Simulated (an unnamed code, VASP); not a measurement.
Two plane-wave programs on CaS

The input POSCAR:

```
CaS
1.0
    3.4768654184      0.0000000000      0.0000000000
    0.0000000000      3.4768654184      0.0000000000
    0.0000000000      0.0000000000      3.4768654184
Ca S
1 1
Direct
    0.0000000000      0.0000000000      0.0000000000
    0.5000000000      0.5000000000      0.5000000000
```

INCAR.step1

```
PREC = Accurate ; ENCUT = 520
EDIFF = 1E-5 ; ISMEAR = 0
SIGMA = 0.01 ; LREAL = False
LASPH = True ; NELM = 100
ALGO = Normal ; ISIF = 2
LWAVE = True ; GGA = PE
NBANDS = 15
```

INCAR.step2

```
PREC = Accurate ; ENCUT = 520
EDIFF = 1E-7 ; ISMEAR = 0
SIGMA = 0.01 ; LREAL = False
LASPH = True ; NELM = 100
ALGO = Normal ; ISIF = 2
LWAVE = False ; LCHARG = True
GGA = PE ; LHFCALC = True
HFSCREEN = 0.2079 ; PRECFOCK = Normal
LELF = True ; LVHAR = True
ISTART = 1 ; NBANDS = 15
```

Contents of KPOINTS:

```
Automatic mesh
0
Gamma
  4 4 4
```

Input for the unnamed code:

```yaml
crystal:
  lattice:
    - [3.4768654184, 0.0, 0.0]
    - [0.0, 3.4768654184, 0.0]
    - [0.0, 0.0, 3.4768654184]
  atoms:
    - { symbol: Ca, position: [0.0, 0.0, 0.0] }
    - { symbol: S, position: [0.5, 0.5, 0.5] }
kpoints:
  mp_grid: { grid: [4, 4, 4] }
  band_path:
    path:
      - [0.0, 0.0, 0.0]
      - [0.0, 0.5, 0.0]
      - [0.5, 0.5, 0.0]
      - [0.5, 0.5, 0.5]
      - [0.0, 0.5, 0.5]
    npoints: 1
hamiltonian:
  xc: hse06
scf:
  occupations: { method: fixed }
  n_extra_bands: 4
output:
  forces: true
  stress: true
  eigenvalues: true
```

Alike in both runs: task single point; functional HSE06; k mesh 4 × 4 × 4; no spin polarisation.

```csv
,VASP,unnamed code
version,VASP 6.6.1,unnamed code
potentials or method,"VASP PAW PBE potentials, release 64 (Ca_sv, S)","plane waves, PAW"
plane-wave cutoff (eV),520,420
occupations,"gaussian, width 0.01 eV",fixed
valence electrons in the cell,16,16
```

|  | VASP | unnamed code | unnamed code less VASP |
| --- | --- | --- | --- |
| gap on the k mesh at the Fermi level (eV) | 2.24 | 2.25 | +0.004 |
| pressure (GPa) | 0.4 | 0.3 | -0.12 |

The unnamed code warned: «stress_exchange_threshold_loose».

Caveats: the k mesh is coarse (spacing up to 0.45 Å⁻¹), so the values aren't converged, least of all with exact exchange; the PAW data sets were made with another functional, which shifts forces and pressure a little (VASP). A k mesh can miss the band edges.

Cost of the runs:

- unnamed code: 10 s of wall time on 4 threads of an Arm Neoverse N1, started by `dft run input.yaml --threads 4 --pin off --max-ram 5529MiB --backend cpu --events-out ev --progress --plain --runs-dir out`.

Each time is that of a single run on a shared host, so it is rough. A run may also have computed things that aren't shown. The unnamed code was a development build. These times show the scale of the cost.
